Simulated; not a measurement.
# TaN/MgO/TiC: conductance against the thickness of the layer, part 3 of 7

Aim: the conductance of TaN/MgO/TiC junctions as the barrier thickens. The lower electrode is TaN rock salt(111), the upper one TiC rock salt(111); the barrier is MgO rock salt(111) (O and O faces). In the first transport cell, after relaxation, the nearest pair of electrode and barrier is Ta–O at 1.94 Å, along the normal, at the lower face and C–O at 1.33 Å, along the normal, at the upper one. All share a net of side 3.125 Å, which strains the lower electrode by +0.0 %, the upper one by +2.1 % and the barrier by +4.0 %, against typed lattice constants near PBE's. The first steps treat the bulk electrodes alone.

PBE DFT, plane waves, PAW files (the session's first sound run).

So far. Step 4 (Relaxation): The largest force component on a free atom ends at 0.031 eV/Å. At one or more of this run's solves the program warned of density in the dipole ramp over its bound, where dipole, forces and levels can be off.

### 5. The open system: T(E)

This step: PBE DFT, plane waves, PAW files; ballistic transmission by layer matching between semi-infinite leads.

System of this step: TaN/MgO/TiC. The cell holds 37 atoms: 8 Ta, 7 N, 4 O, 3 Mg, 8 C and 7 Ti. Its edges and angles: a = 3.125 Å, b = 3.125 Å, c = 59.736 Å, α = 90.0°, β = 90.0°, γ = 120.0°. Regions: left electrode, 15 atoms (8 Ta and 7 N); barrier, 7 atoms (4 O and 3 Mg); right electrode, 15 atoms (8 C and 7 Ti). Vacuum lies along c.

The relaxed core is set between ideal electrode layers (this cell holds 7 atomic planes between the electrodes; where that differs from the relaxed slab, whole periods were copied in or cut out without a new relaxation), which the solver continues as semi-infinite leads. A wide energy window on a coarse mesh (12×12) shows where the Fermi level lies against the barrier's bands; the projected density of states shows how far the metals' states reach in.

The input, input.yaml:

```yaml
crystal:
  lattice:
    - [3.125, 0.0, 0.0]
    - [-1.5625, 2.7063293868, 0.0]
    - [0.0, 0.0, 59.7359195527]
  atoms:
    - { symbol: Ta, position: [0.33333333, 0.66666667, 0.1171824265] }
    - { symbol: "N", position: [0.66666667, 0.33333333, 0.1384938175] }
    - { symbol: Ta, position: [0.0, 0.0, 0.1598052086] }
    - { symbol: "N", position: [0.33333333, 0.66666667, 0.1811165996] }
    - { symbol: Ta, position: [0.66666667, 0.33333333, 0.2024279907] }
    - { symbol: "N", position: [0.0, 0.0, 0.2237393818] }
    - { symbol: Ta, position: [0.33333333, 0.66666667, 0.2450507728] }
    - { symbol: "N", position: [0.66666667, 0.33333333, 0.2663621639] }
    - { symbol: Ta, position: [0.0, 0.0, 0.2876735549] }
    - { symbol: "N", position: [0.33333333, 0.66666667, 0.308984946] }
    - { symbol: Ta, position: [0.66666667, 0.33333333, 0.3302963371] }
    - { symbol: "N", position: [0.0, 0.0, 0.3516077281] }
    - { symbol: Ta, position: [0.33333333, 0.66666667, 0.3729191192] }
    - { symbol: "N", position: [0.66666667, 0.33333333, 0.3942305102] }
    - { symbol: Ta, position: [0.0, 0.0, 0.4175589515] }
    - { symbol: O, position: [0.0, 0.0, 0.4499960384] }
    - { symbol: Mg, position: [0.33333333, 0.66666667, 0.4668285671] }
    - { symbol: O, position: [0.66666667, 0.33333333, 0.4883959491] }
    - { symbol: Mg, position: [0.0, 0.0, 0.5075149496] }
    - { symbol: O, position: [0.33333333, 0.66666667, 0.529048442] }
    - { symbol: Mg, position: [0.66666667, 0.33333333, 0.5483771871] }
    - { symbol: O, position: [0.0, 0.0, 0.5671553818] }
    - { symbol: C, position: [0.0, 0.0, 0.5893406258] }
    - { symbol: Ti, position: [0.33333333, 0.66666667, 0.6137534269] }
    - { symbol: C, position: [0.66666667, 0.33333333, 0.6344506689] }
    - { symbol: Ti, position: [0.0, 0.0, 0.655147911] }
    - { symbol: C, position: [0.33333333, 0.66666667, 0.675845153] }
    - { symbol: Ti, position: [0.66666667, 0.33333333, 0.6965423951] }
    - { symbol: C, position: [0.0, 0.0, 0.7172396371] }
    - { symbol: Ti, position: [0.33333333, 0.66666667, 0.7379368792] }
    - { symbol: C, position: [0.66666667, 0.33333333, 0.7586341212] }
    - { symbol: Ti, position: [0.0, 0.0, 0.7793313633] }
    - { symbol: C, position: [0.33333333, 0.66666667, 0.8000286053] }
    - { symbol: Ti, position: [0.66666667, 0.33333333, 0.8207258474] }
    - { symbol: C, position: [0.0, 0.0, 0.8414230894] }
    - { symbol: Ti, position: [0.33333333, 0.66666667, 0.8621203315] }
    - { symbol: C, position: [0.66666667, 0.33333333, 0.8828175735] }
kpoints:
  mp_grid: { grid: [12, 12, 1] }
scf:
  occupations: { method: fermi_dirac, width: 0.1 }
  max_iter: 150
hamiltonian:
  xc: pbe
output:
  transmission:
    kmesh: [12, 12]
    e_range: [-2, 3]
    de: 0.1
    leads: [[6, 8], [29, 31]]
  dos: { projected: true, e_range: [-6, 5], de: 0.05 }
  write_potential: true
  write_density: true
  volumetric_format: npy
  elf: true
```

On the command line:

```bash
$ dft run input.yaml --threads 4 --pin off --max-ram 12288MiB --backend cpu --events-out ev --progress --plain --runs-dir out
```

Numbers of over 12 decimals in the logs are rounded to 6 here.

The program printed:

```text
[...]
Crystal: 37 atoms, lattice volume = 505.203 Å³
Basis set: ecut = 420 eV, 9799 PW (Γ)
Bands: 192, of which v1, the nominal top of the filled ones, is band 155 counted from 1 (154 counted from 0)
Symmetry: 6 space group operations
[...]
k-points: 19 of 144 (time reversal used)
[...]
SCF iter   1: F=—  HF=-109718.024537 eV  |F-HF|=—  |Δ(HF+E_count)|=         —  Δρ=2.27e-2  dr2=3.25e2  ethr=1.77e-3  ⟨swp⟩=7.0  Hψ=16309  notcnv=0
[...]
SCF iter  12: F=-109716.936571 eV  HF=-109716.936571 eV  |F-HF|=5.39e-8  |Δ(HF+E_count)|=   7.28e-9  Δρ=2.56e-6  dr2=6.92e-8  ethr=3.24e-11  ⟨swp⟩=12.7  Hψ=11079  notcnv=0
SCF 1 converged in 12 iterations: F = -109716.936571 eV  dr2 = 6.92e-8
[...]
transmission: 101 of 1007 steps passed
transmission: 203 of 1007 steps passed
[...]
transmission: 1007 of 1007 steps passed
WARN: The output density's exchange-correlation potential varies sharply where the density is thin. Do not read a vacuum level from v_tot or v_xc, or from such a field of the output density. On a cell that repeats whose density bears no net charge and no dipole along the vacuum's axis use v_es (v_loc + v_h of the components); under efield.dipole_correction with no amplitude use v_es + v_field, which holds any externa [...]
SCF converged after 12 iterations
Free energy (F): -109716.936571 eV
[...]
Internal energy: -109716.497947 eV  (E = F + TS)
E sigma→0 (E₀):  -109716.717259 eV
Entropy (-TS):   -0.438624 eV (-11.855 meV/atom)
Fermi energy:    11.461994 eV
[...]
--- Band table (eV; the first three rows and the last of 19) ---
  k-point 0: bands = [... 151 lower, 11.1352, 11.1352, 11.1974, 11.3503, 11.3503, 11.5255, 11.6191, 11.6191, ... 33 higher]
  k-point 1: bands = [... 151 lower, 10.9294, 11.2149, 11.2268, 11.2622, 11.2997, 11.4255, 11.5433, 11.7578, ... 33 higher]
  k-point 2: bands = [... 151 lower, 10.8717, 10.9597, 11.1850, 11.2582, 11.2615, 11.4524, 11.5813, 11.6471, ... 33 higher]
  k-point 18: bands = [... 151 lower, 11.0431, 11.1085, 11.1909, 11.2413, 11.2589, 11.6382, 11.9334, 11.9875, ... 33 higher]
--- Transmission ---
  basis      : 73 plane waves across, 53 finite elements along
  points     : 19, standing for a mesh of 12 x 12
  energies   : 51 from -2.000000 to 3.000000 eV about the Fermi level, 0.100000 eV apart; the leads are filled to 0.000000 eV, and channels, transmission and decay are at 0.000000 eV
  crystal 0  : N1Ta1, at the sites [6, 8], period 2.5461 Å, over 17.82 Å; its Hamiltonian steps by up to 16.7 meV
    offset         : up to 0.0000 Å between an atom of the period and one for which it stands
    channels       : 1.875000e0 a spin
    conductance    : none, the energies end too early or step too widely for 300 K: set another output.transmission.e_range or a lower de, or, where they end at an eighth of basis.ecutwfc, a higher one
    slowest decay  : 0.0246 /Å at (0.3333, 0.3333)
  crystal 1  : Ti1C1, at the sites [29, 31], period 2.4727 Å, over 17.31 Å; its Hamiltonian steps by up to 28.0 meV: too much for a lead, lay more layers or, if its atoms are ordered, name the step of that order
[...]
channels       : 3.541667e-1 a spin
[...]
slowest decay  : 0.0233 /Å at (0.4167, 0.0833)
  junction   : crystal 0 to crystal 1, 17.31 to 43.99 Å
    transmission   : 4.900985e-5 a spin
[...]
```

Run time: 2.7 min. Hardware: 4 threads of Arm Neoverse V2, shared host; peak memory 3.5 GiB; 11 min of CPU time.

In the SCF lines HF is the Harris–Foulkes energy and dr2 the Hartree energy of the density residual, in eV; the loop may stop once dr2 is under the threshold and the program's other checks hold. Hψ counts applications of the Hamiltonian.

This run has no spin polarisation although its electron count is odd.

Numbers from this step:

* free energy: -109716.9366 eV
* Fermi energy: 11.46 eV
* level to which the leads are filled: 0 eV from the Fermi level
* transmission at the Fermi level (a spin, zone mean): 4.90e-5
* channels of the lower lead: 1.875
* channels of the upper lead: 0.3542
* potential step in the lower lead: 16.7 meV
* potential step in the upper lead: 28 meV

One spin. The transmission, zone mean by energy, zero at the Fermi level:

energy (eV), log10 transmission, zone mean and a bar from the least value:
```
    -2.00       -4.0 ##########
    -1.80       -4.1 #########
    -1.70       -4.1 ########
    -1.50       -4.1 #########
    -1.30       -3.9 ##########
    -1.10       -3.8 ###########
    -1.00       -3.8 ###########
    -0.80       -3.6 ############
    -0.60       -4.6 #####
    -0.40       -5.3 
    -0.30       -4.8 ###
    -0.10       -4.6 #####
     0.00       -4.3 #######
     0.10       -4.0 #########
     0.20       -4.0 ##########
     0.40       -4.5 ######
     0.60       -3.9 ##########
     0.80       -3.9 ##########
     0.90       -4.1 ########
     1.10       -4.2 ########
     1.30       -3.9 ###########
     1.40       -3.6 ############
     1.60       -3.4 ##############
     1.80       -3.0 #################
     2.00       -1.5 ############################
     2.10       -2.5 #####################
     2.30       -2.2 #######################
     2.50       -1.3 ##############################
     2.70       -1.4 #############################
     2.80       -1.3 ##############################
     3.00       -1.6 ############################
```

One spin. The open channels, zone mean by energy, zero at the Fermi level:

```
energy (eV)  lower lead  upper lead
      -2.00        1.12        1.98
      -1.80        1.25        1.77
      -1.70        1.25        1.56
      -1.50        1.33        1.46
      -1.30        1.38        1.33
      -1.10        1.46        1.21
      -1.00        1.54       0.917
      -0.80        1.58       0.833
      -0.60        1.58       0.708
      -0.40        1.88       0.458
      -0.30        1.88       0.333
      -0.10        1.88       0.229
       0.00        1.88       0.354
       0.10        1.89       0.542
       0.20        1.97         0.5
       0.40        1.85       0.542
       0.60        2.01       0.694
       0.80        2.22       0.986
       0.90        2.39        1.01
       1.10        2.39        1.09
       1.30        2.60        1.09
       1.40        2.60        1.26
       1.60        2.94        1.41
       1.80        3.06        1.39
       2.00        3.31        1.56
       2.10        3.06        1.68
       2.30        2.54        1.60
       2.50         2.5        1.85
       2.70        2.21        2.26
       2.80        2.25        2.14
       3.00        2.29        1.69
```

Transmission over k1 and k2. At 0.0000 eV from the Fermi level.

Ten even steps from '0' (0.00 × 1e-4) to '9' (6.56 × 1e-4):
```
004004000000
042000240000
000100100000
000000000000
040002200040
002102920120
004000220004
000000000000
000000100100
000004200024
000000040040
000000000000
```
Columns: k1 (b1) from -0.5 to 0.417; rows upwards: k2 (b2) from -0.5 to 0.417.

Open channels of the lower lead over k1 and k2. At 0.0000 eV from the Fermi level.

Values, 12 rows by 12 columns:
```
1.00 1.00 2.00 2.00 2.00 2.00 1.00 1.00 1.00 2.00 2.00 1.00
1.00 2.00 1.00 2.00 1.00 2.00 1.00 2.00 1.00 2.00 0.00 2.00
2.00 2.00 2.00 3.00 3.00 3.00 3.00 2.00 2.00 2.00 2.00 2.00
1.00 2.00 1.00 3.00 3.00 3.00 3.00 3.00 1.00 2.00 1.00 1.00
1.00 2.00 2.00 3.00 3.00 3.00 3.00 3.00 3.00 2.00 2.00 1.00
1.00 1.00 1.00 3.00 3.00 3.00 3.00 3.00 3.00 3.00 1.00 1.00
1.00 1.00 2.00 2.00 3.00 3.00 3.00 3.00 3.00 3.00 2.00 2.00
1.00 1.00 1.00 2.00 1.00 3.00 3.00 3.00 3.00 3.00 1.00 2.00
2.00 2.00 2.00 2.00 2.00 2.00 3.00 3.00 3.00 3.00 2.00 2.00
1.00 2.00 0.00 2.00 1.00 2.00 1.00 2.00 1.00 2.00 1.00 2.00
1.00 1.00 2.00 2.00 1.00 1.00 1.00 2.00 2.00 2.00 2.00 1.00
1.00 1.00 1.00 2.00 1.00 1.00 1.00 1.00 1.00 2.00 1.00 1.00
```
Columns: k1 (b1) from -0.5 to 0.417; rows upwards: k2 (b2) from -0.5 to 0.417.

Open channels of the upper lead over k1 and k2. At 0.0000 eV from the Fermi level.

Values, 12 rows by 12 columns:
```
0.00 1.00 1.00 0.00 0.00 1.00 1.00 0.00 0.00 0.00 0.00 0.00
0.00 1.00 1.00 0.00 0.00 0.00 1.00 1.00 0.00 0.00 0.00 0.00
0.00 0.00 0.00 1.00 0.00 0.00 1.00 0.00 0.00 0.00 0.00 0.00
0.00 0.00 0.00 0.00 1.00 0.00 1.00 0.00 0.00 0.00 0.00 0.00
0.00 1.00 0.00 0.00 0.00 2.00 2.00 0.00 0.00 0.00 1.00 0.00
0.00 1.00 1.00 1.00 1.00 2.00 3.00 2.00 1.00 1.00 1.00 1.00
0.00 0.00 1.00 0.00 0.00 0.00 2.00 2.00 0.00 0.00 0.00 1.00
0.00 0.00 0.00 0.00 0.00 0.00 1.00 0.00 1.00 0.00 0.00 0.00
0.00 0.00 0.00 0.00 0.00 0.00 1.00 0.00 0.00 1.00 0.00 0.00
0.00 0.00 0.00 0.00 0.00 1.00 1.00 0.00 0.00 0.00 1.00 1.00
0.00 0.00 0.00 0.00 0.00 0.00 1.00 1.00 0.00 0.00 1.00 1.00
0.00 0.00 0.00 0.00 0.00 0.00 0.00 0.00 0.00 0.00 0.00 0.00
```
Columns: k1 (b1) from -0.5 to 0.417; rows upwards: k2 (b2) from -0.5 to 0.417.

Projected DOS an atom over height of the atomic layer and energy from the Fermi level. Layers: Ta N Ta N Ta N Ta N Ta N Ta N Ta N Ta O Mg O Mg O Mg O C Ti C Ti C Ti C Ti C Ti C Ti C Ti C; projections on atoms miss part of the total, and the computed bands can run out at the top of the range; a column is the mean of 3 neighbouring layers, the last of those left over.

Ten even steps from '0' (0.00 states/eV) to '9' (2.13 states/eV), each cell a mean:
```
6453400224231
5253300113221
4232300112111
3121300112112
3121300211013
2121300200029
3121200300014
3111100100016
3111100211114
2111200211223
2010100123223
2111100144443
1000100175652
1000100155552
0000010032220
0000063032320
0000054022220
0000064022210
0000031011100
0111232000000
1212331100000
2222322500000
```
Columns: height of the atomic layer (Å) from 8.27 to 52.7 (not evenly spaced); rows upwards: energy from the Fermi level (eV) from -6 to 2.2.

ELF in the ca plane at fractional y = 0.000, with atoms of Ta and N and O and Mg and C and Ti within 0.2 Å of it. It is the smooth field of the valence electrons, not physical close to the nuclei.

Ten even steps from '0' (0.02) to '9' (0.85), each cell a mean:
```
51000243300000598787379621220363640122588459
20122012002210289865898301343145413421258997
00366410146630025422673001367411147731014662
00488620268730000000221012378742378741101210
00477620267730002101341011378631268731102431
10244200025420158744796101355212225531136885
40010034201100499886699511231266631221378788
61000232410000596487159721210450450112587138
```
Columns run along c (16.0 Å, from fractional 0.47 to 0.74 of the cell), rows up along a (3.1 Å). Atoms in or near the plane, at fractional coordinates: Mg at (0.51, 0.00), O at (0.57, 0.00), C at (0.59, 0.00), Ti at (0.66, 0.00), C at (0.72, 0.00).

Valence density in the ca plane at fractional y = 0.000, with atoms of Ta and N and O and Mg and C and Ti within 0.2 Å of it. It is the smooth field of the valence electrons, not physical close to the nuclei.

Values in e/Å³, 5 rows by 16 columns, each cell a mean:
```
0.0 0.0 0.0 0.0 0.0 0.1 0.2 0.2 0.5 3.5 1.3 0.2 0.5 2.2 0.5 0.2
0.0 0.0 0.0 0.0 0.0 0.1 0.3 0.4 0.4 0.7 0.4 0.4 0.5 0.5 0.5 0.4
0.0 0.0 0.0 0.0 0.0 0.1 0.4 0.7 0.5 0.3 0.4 0.6 0.7 0.3 0.7 0.6
0.0 0.0 0.0 0.0 0.0 0.1 0.2 0.3 0.4 1.4 0.6 0.3 0.4 0.8 0.4 0.3
0.0 0.0 0.0 0.0 0.0 0.1 0.2 0.2 0.6 3.9 1.7 0.2 0.6 2.9 0.6 0.2
```
Columns run along c (16.0 Å, from fractional 0.00 to 0.27 of the cell), rows up along a (3.1 Å). Atoms in or near the plane, at fractional coordinates: Ta at (0.16, 0.00), N at (0.22, 0.00).

Electrostatic potential energy in the ca plane at fractional y = 0.000, with atoms of Ta and N and O and Mg and C and Ti within 0.2 Å of it. With pseudopotentials it is smooth inside the atoms' cores, unlike the true potential.

Ten even steps from '0' (-53 eV) to '9' (12 eV), each cell a mean:
```
47999996215999998620027732599999830168999994
68999898778989999854468987999999976689999998
89988778999877899988889999999999999999999999
99987668998766899999999999988999999999998889
99987678998767899999999999988999999999999899
89998889999888999876679999999999988899999999
58999998547999999741147865799999862379999996
37999995004999998610016621499999820058999983
```
Columns run along c (16.0 Å, from fractional 0.30 to 0.57 of the cell; values clipped at the 3rd and 97th percentile), rows up along a (3.1 Å). Atoms in or near the plane, at fractional coordinates: N at (0.35, 0.00), Ta at (0.42, 0.00), O at (0.45, 0.00), Mg at (0.51, 0.00), O at (0.57, 0.00).

At the Fermi level the transmission is 4.9e-5, as a zone mean for one spin on this coarse mesh. At the Fermi level the layers of this cell's barrier hold from 0.0012 to 0.35 states an eV and atom. In the worse lead the potential repeats within 28 meV, which the program flags as too much for a lead, so G carries that doubt.

(Part 3 of 7 ends here.)

[Logs are printed without paths, hosts, clocks, repeated set-up lines and the standing remarks that a program may print on its own settings, such as how far it seeks lower states.]

[Hosts, paths, dates, database ids (printed as entryN), source tags and the programs' standing remarks are cut or masked in the printed files.]
